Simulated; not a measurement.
Which arrangement of a defect in corundum Al2O3 is lowest?

Calculated with an electronic-structure code (density functional theory, PAW, plane waves); no spin–orbit coupling unless a column names it. Supercell Al47O71Ga, charge +1, a = 9.548 Å, b = 9.548 Å, c = 13.014 Å, α = 90.00°, β = 90.00°, γ = 120.00°, the single k point (¼, ¼, ¼) without its symmetry partners. All starts hold the same atoms, so total energies compare directly. Each was relaxed with PBEsol in a fixed cell; other functionals are single points on PBEsol atoms.

Starts (places in fractions of the cell):
- start 1: Ga started on an Al site and an O vacancy, 1.97 Å apart on the ideal sites at (0.500, 0.500, 0.352; 0.653, 0.500, 0.250)
- start 2: Ga started on an Al site and an O vacancy, 1.86 Å apart on the ideal sites at (0.500, 0.500, 0.352; 0.667, 0.680, 0.417)
- start 3: Ga started on an Al site and an O vacancy, 7.12 Å apart on the ideal sites at (0.500, 0.500, 0.352; 0.014, 0.680, 0.917)
- start 4: Ga started on an Al site and an O vacancy, 3.23 Å apart on the ideal sites at (0.500, 0.500, 0.352; 0.167, 0.180, 0.417)

Task: Which start is likely to end lowest, and by about how much?

Result: PBEsol: start 2, by 0.22 eV over the next; r²SCAN: start 2, by 0.23 eV over the next.

| start | PBEsol energy above the lowest (eV) | r²SCAN energy above the lowest (eV) | moment (μB; PBEsol, r²SCAN) | nearest atoms at the end (Å) |
| --- | --- | --- | --- | --- |
| start 1 | 0.22 | 0.23 | 1.0; 1.0 | O 1.87, O 1.89, O 1.89, O 2.03 |
| start 2 | 0.00 | 0.00 | 1.0; 1.0 | O 1.91, O 1.92, O 2.04, O 2.06 |
| start 3 | 0.47 | 0.46 | 1.0; 1.0 | O 1.90, O 1.90, O 1.90, O 2.06 |
| start 4 | 0.48 | 0.47 | 1.0; 1.0 | O 1.90, O 1.90, O 1.91, O 2.04 |

The functionals agree on the lowest. By r²SCAN the Boltzmann weight of the second against the lowest is about 0.07 at 1000 K, before site counts and vibrations. By r²SCAN, against the pair started farthest apart (start 3), the nearest (start 2) lies 0.46 eV lower; the far pair isn't yet free of its partner and images.

Nearest atoms count from the first placed atom, else from the first vacant site. Each end is a point of small forces, not tested as a minimum, and a lower structure may exist that no start reached.

Cost: 8 timed runs behind this (inputs of 119 atoms) needed 6.1 to 9.2 s of wall time each (median 6.9 s), on one NVIDIA GB200 GPU, with 8 threads of Arm Neoverse V2. For example: PBEsol relaxation (3 runs), 6.1 to 9.2 s each; r2SCAN single point (4 runs), 6.5 to 7.2 s each. Launch command: `dft run in.yaml --threads 8 --pin off --max-ram 118750MiB --runs-dir r --events-out ev --progress --plain --backend cuda --devices 0, --max-vram 170GiB`. This isn't a like-for-like benchmark. The hosts were shared, so the times are rough. The program was a development build.
